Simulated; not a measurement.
AgF in the zincblende structure, relaxed with r2SCAN. The symmetry is F-43m (No. 216, cubic); conventional cell a = 5.348 Å, 19.12 Å³ an atom. Ag is surrounded by 4 F at 2.32 Å; F is surrounded by 4 Ag at 2.32 Å.

5 runs of a plane-wave code on this cell differ in the functional (and in the settings that go with it). Levels are in eV from each run's valence top; v1 is the last filled band, c1 the first empty one.

Run A, mean stress +2.2 GPa (compression positive):
```tsv
point	v4	v3	v2	v1	c1	c2
Γ	-1.51	0.00	0.00	0.00	2.64	16.00
X	-1.31	-1.21	-0.79	-0.79	8.28	9.51
U	-1.41	-1.36	-0.86	-0.61	9.06	9.53
L	-1.41	-1.41	-0.39	-0.39	7.34	8.15
```

Run B, mean stress 0.0 GPa (compression positive):
```tsv
point	v4	v3	v2	v1	c1	c2
Γ	-1.36	0.00	0.00	0.00	0.41	13.84
X	-1.17	-1.12	-0.71	-0.71	6.13	7.05
U	-1.27	-1.22	-0.78	-0.55	6.76	7.21
L	-1.27	-1.27	-0.36	-0.36	5.01	5.87
```

Run C, mean stress +3.0 GPa (compression positive):
```tsv
point	v4	v3	v2	v1	c1	c2
Γ	-1.37	0.00	0.00	0.00	0.07	13.07
X	-1.17	-1.13	-0.72	-0.72	5.70	6.46
U	-1.27	-1.23	-0.79	-0.55	6.24	6.71
L	-1.28	-1.28	-0.36	-0.36	4.50	5.56
```

Run D, mean stress -4.3 GPa (compression positive):
```tsv
point	v4	v3	v2	v1	c1	c2
Γ	-1.37	-0.17	0.00	0.00	0.00	12.78
X	-1.16	-1.14	-0.72	-0.72	5.47	6.24
U	-1.27	-1.24	-0.79	-0.54	6.02	6.47
L	-1.28	-1.28	-0.36	-0.36	4.27	5.30
```

Run E, mean stress +2.3 GPa (compression positive):
```tsv
point	v4	v3	v2	v1	c1	c2
Γ	-1.50	0.00	0.00	0.00	1.89	15.22
X	-1.30	-1.20	-0.79	-0.79	7.52	8.72
U	-1.41	-1.35	-0.86	-0.61	8.28	8.75
L	-1.41	-1.41	-0.39	-0.39	6.56	7.38
```

Problem. Match the runs to LDA, PBE, r2SCAN, HSE06, PBE0.

Solution. A is PBE0, B is r2SCAN, C is PBE, D is LDA, E is HSE06. In order of the gap: LDA 0, PBE 0.07, r2SCAN 0.41, HSE06 1.89, PBE0 2.64 eV. The stress vanishes for r2SCAN, which relaxed the cell.

All values are calculated for a non-magnetic cell, which may be hypothetical.

Spin-orbit coupling is left out.

The program warns that its thresholds are loose for a hybrid's stress.

Gaps or overlaps of about a tenth of an eV are at the limit of these meshes: between the points read a gap can be smaller or closed.

The meshes of the hybrids are coarse, so their gaps aren't converged to the digits shown.

Wall time of the runs with 2 atoms in the input: LDA single point, 1.7 s; PBE band structure, 2.1 s; r2SCAN single point, 3.5 s; r2SCAN relaxation, 12 s; PBE relaxation, 24 s; HSE06 single point, 34 s; PBE0 single point, 34 s. They ran on 2 threads of Arm Neoverse V2. Launch command: `dft run input.yaml --threads 2 --pin off --max-ram 2211MiB --backend cpu --events-out ev --progress --plain --runs-dir out`. Each time covers all that its run computed. The hosts were shared with other jobs. The program was a development build.
